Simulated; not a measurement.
An input:

```yaml
crystal:
  lattice:
    - [0.0, 2.2207471934, 2.2207471934]
    - [2.2207471934, 0.0, 2.2207471934]
    - [2.2207471934, 2.2207471934, 0.0]
  atoms:
    - { symbol: Be, position: [0.125, 0.125, 0.125] }
    - { symbol: Be, position: [0.875, 0.875, 0.875] }
hamiltonian:
  xc: pbe
  pseudopotentials:
    kind: paw
    paw:
      Be: "pseudopotentials/Be.paw"
basis:
  ecutwfc: 420
  fft_grid_basis: typed
kpoints:
  mp_grid: { grid: [12, 12, 12], shift: [0, 0, 0] }
magnetization:
  spin_polarized: false
scf:
  occupations: { method: fermi_dirac, width: 0.1 }
relax:
  max_steps: 60
  f_tol: 0.01
  cell: {}
```

Output

```
Engine: dft, x86_64-unknown-linux-gnu
Pseudopotentials: kind: paw
Pseudopotential: Be, paw, valence charge 2, recommended cutoff 420 eV (normal) 
Functional definition: PBE
  parameter kappa = 0.804
  parameter beta = 0.06672455060314922
  exchange = pbe_x(kappa = kappa, mu = beta*pi^2/3)
  correlation = pbe_c(beta = beta)
Crystal: 2 atoms, lattice volume = 21.904 Å³
Basis set: ecut = 420 eV, 411 PW (Γ), exchange–correlation on 48×48×48 points (8 copies of the dense FFT grid, shifted against one another)
Bands: 6, of which v1, the nominal top of the filled ones, is band 2 counted from 1 (1 counted from 0)
Symmetry: 48 space group operations
Space group: Fd-3m (ITA 227), of the structure as read, at distance tolerance 2.8e-5 Å
k-points: 72 of 1728
Non-local potential: Be, projectors of the file, l = 0: 2, l = 1: 2, l = 2: 1
PAW form: soft (Blöchl's): semilocal exchange-correlation on the pseudo side does not see the compensation charge
PAW one-centre angular grid: Be, 110 points (default); XC on 64 Gauss nodes
Initial density: superposition of atomic densities (neutral atoms: chi_scale 0, normalization atom), corrected by the library's trained network
Initial wavefunctions: pseudopotential atomic-orbital guess
Functional: x = pbe(κ = 0.804, μ = 0.2195149727645171), c = pbe(β = 0.06672455060314922)
SCF iter   1: F=—  HF=-181.870435 eV  |F-HF|=—  |Δ(HF+E_count)|=         —  Δρ=2.34e-3  dr2=4.53e-4  ethr=1.77e-3  ⟨swp⟩=5.2  Hψ=3958  notcnv=0
SCF iter   2: F=—  HF=-181.871723 eV  |F-HF|=—  |Δ(HF+E_count)|=   1.29e-3  Δρ=1.24e-3  dr2=1.27e-4  ethr=1.13e-5  ⟨swp⟩=2.0  Hψ=1115  notcnv=0
SCF iter   3: F=—  HF=-181.872113 eV  |F-HF|=—  |Δ(HF+E_count)|=   3.90e-4  Δρ=1.05e-5  dr2=1.14e-8  ethr=3.17e-6  ⟨swp⟩=2.0  Hψ=566  notcnv=0
SCF iter   4: F=—  HF=-181.872090 eV  |F-HF|=—  |Δ(HF+E_count)|=   2.25e-5  Δρ=3.20e-6  dr2=8.45e-10  ethr=2.85e-10  ⟨swp⟩=2.0  Hψ=596  notcnv=0
iter 5 did not close the SCF: its close was put off for the readings that it lacked (scf_convergence_deferred on its scf_iter line)
SCF iter   5: F=-181.872090 eV  HF=-181.872090 eV  |F-HF|=1.21e-11  |Δ(HF+E_count)|=   2.14e-9  Δρ=2.28e-7  dr2=4.52e-12  ethr=2.11e-11  ⟨swp⟩=2.0  Hψ=566  notcnv=0
SCF iter   6: F=-181.872090 eV  HF=-181.872090 eV  |F-HF|=1.14e-13  |Δ(HF+E_count)|=  1.28e-11  Δρ=1.59e-8  dr2=2.60e-14  ethr=1.00e-12  ⟨swp⟩=1.0  Hψ=1064  notcnv=0
SCF 1 converged in 6 iterations: F = -181.872090 eV  dr2 = 2.60e-14
relax step   1: F+E_penalty+E_count = -181.87209009 eV  Δ(F+E_penalty+E_count) = +0.000e0 eV  max|allowed force component| = 2.891e-18 eV/Å  Δτ_max = 0.0000 Å  P = +21.106 GPa  Ω = 21.904 Å³  (6 SCF iters, dr2 threshold 1.00e-7 eV, accepted)
...
iter 1 solved again at ethr=3.36e-8 eV; its pass at ethr=3.10e-3 eV (dr2=1.34e-6 eV) is discarded
SCF iter   1: F=—  HF=-182.269011 eV  |F-HF|=—  |Δ(HF+E_count)|=         —  Δρ=5.32e-5  dr2=1.30e-6  ethr=3.36e-8  ⟨swp⟩=1.2  Hψ=4056  notcnv=0
SCF iter   2: F=—  HF=-182.269048 eV  |F-HF|=—  |Δ(HF+E_count)|=   3.64e-5  Δρ=2.22e-5  dr2=2.19e-7  ethr=3.25e-8  ⟨swp⟩=1.0  Hψ=432  notcnv=0
SCF iter   3: F=-182.269048 eV  HF=-182.269048 eV  |F-HF|=1.69e-10  |Δ(HF+E_count)|=   8.56e-8  Δρ=1.41e-6  dr2=2.98e-10  ethr=5.50e-10  ⟨swp⟩=2.1  Hψ=1374  notcnv=0
SCF 7 converged in 3 iterations: F = -182.269048 eV  dr2 = 2.98e-10
relax step   7: F+E_penalty+E_count = -182.26904769 eV  Δ(F+E_penalty+E_count) = -1.077e-5 eV  max|allowed force component| = 3.354e-17 eV/Å  Δτ_max = 0.0000 Å  P = +0.001 GPa  Ω = 29.393 Å³  energy of the carried Pulay correction = -7.619e-6 eV  (3 SCF iters, dr2 threshold 2.20e-8 eV, accepted)
iter 1 solved again at ethr=3.00e-9 eV; its pass at ethr=3.10e-3 eV (dr2=1.20e-7 eV) is discarded
SCF iter   1: F=—  HF=-182.269015 eV  |F-HF|=—  |Δ(HF+E_count)|=         —  Δρ=1.78e-6  dr2=4.77e-10  ethr=3.00e-9  ⟨swp⟩=3.1  Hψ=5373  notcnv=0
SCF iter   2: F=—  HF=-182.269051 eV  |F-HF|=—  |Δ(HF+E_count)|=   3.68e-5  Δρ=8.40e-7  dr2=8.88e-11  ethr=1.19e-11  ⟨swp⟩=2.0  Hψ=608  notcnv=0
SCF iter   3: F=-182.269051 eV  HF=-182.269051 eV  |F-HF|=1.21e-11  |Δ(HF+E_count)|=  1.00e-10  Δρ=2.54e-7  dr2=8.70e-12  ethr=1.00e-12  ⟨swp⟩=5.0  Hψ=1259  notcnv=0
SCF 8 converged in 3 iterations: F = -182.269051 eV  dr2 = 8.70e-12
relax step   8: F+E_penalty+E_count = -182.26905139 eV  Δ(F+E_penalty+E_count) = -3.703e-6 eV  max|allowed force component| = 3.701e-17 eV/Å  Δτ_max = 0.0000 Å  P = +0.001 GPa  Ω = 29.393 Å³  stress off target by 1.04e-3 GPa  SCF on the basis re-selected at this cell (its energy is not comparable with the rows above)  (3 SCF iters)
basis re-selected at this cell: Δ(F+E_penalty+E_count) = -3.703e-6 eV, ΔP = +0.000 GPa vs the last step (what re-selecting the basis moved, of the pressure what is left beyond the Pulay correction that the steps carried, after the strain that the cell walked since its last selection, with what the two solves' SCF thresholds leave and, on support functions, any second-order correction that the steps lacked; it is no measure of the basis error at this ecutwfc). This SCF's stress stands 1.04e-3 GPa from its target on what of the cell is left free (relax.cell.stress_tol is 5.00e-2 GPa) and its largest allowed force component is 3.70e-17 eV/Å (relax.f_tol is 1.00e-2 eV/Å): within both
SCF converged after 3 iterations
Free energy (F): -182.269051 eV
Harris-Foulkes:  -182.269051 eV  (|F-HF|=1.21e-11)
Internal energy: -182.235156 eV  (E = F + TS)
E sigma→0 (E₀):  -182.252104 eV
Entropy (-TS):   -0.033895 eV (-16.948 meV/atom)
Fermi energy:    2.377424 eV
--- Per-component energies (eV) ---
  E_band       = -1.731566
  E_kinetic    = 31.901020
  E_local      = -9.573876  (includes V_loc(G=0)·N_el)
  E_nonlocal   = 11.553418
  E_hartree    = 1.582753
  E_xc         = -35.023705
  E_vxc        = -35.687363  (∫ρ·V_xc dr)
  E_paw        = -119.340202  (= ΣΔE_a)
  E_vpaw       = -3.090268  (= ΣTr[D̂ρ^β])
  E_aug_tail   = -0.000001  (compensation charges beyond the density's cutoff)
  E_ewald      = -63.334563
  E_smearing   = -0.033895  (= −TS)
  E_closure    = 0.000000  (closes the sum)
  Σ components = -182.269051   (vs F -182.269051, Δ=0.00e0)
--- Forces (eV/Å), atoms counted from 1 ---
  atom   1  Be    -0.00000000     0.00000000    -0.00000000
  atom   2  Be     0.00000000    -0.00000000     0.00000000
  max |Σ_I F_I| component: 6.94e-18 eV/Å
--- Stress (GPa, compression-positive) ---
        0.001037       0.000000       0.000000
       -0.000000       0.001037       0.000000
        0.000000       0.000000       0.001037
  P = ⅓ Tr σ = 0.0010 GPa (0.010 kbar)
--- Relaxed structure (6 steps of the walk, 6 accepted, 2 SCFs on fresh bases) ---
  F+E_penalty+E_count = -182.26905139 eV   max|allowed force component| = 3.701e-17 eV/Å   (the final SCF, on the basis selected at the relaxed cell)
  cell:  # Å, volume = 29.3931 Å³
    - [-1.484027183715243e-33, 2.449467680521666, 2.449467680521666]
    - [2.4494676805216655, -3.518991231084115e-33, 2.449467680521666]
    - [2.4494676805216655, 2.449467680521666, -4.0794822338370316e-33]
  atoms:
    - { symbol: Be, position: [0.125, 0.125, 0.125] }
    - { symbol: Be, position: [0.8750000000000002, 0.875, 0.8749999999999999] }
```

Launched by

```sh
dft run input.yaml --threads 1 --pin off --max-ram 3584MiB --backend cpu --events-out ev --progress --plain --runs-dir out
```

On 1 thread of Intel(R) Xeon(R) Platinum 8259CL CPU @ 2.50GHz (Skylake/Cascade Lake) (shared host) this took about 9.8 s of wall time and 8.8 s of CPU time.
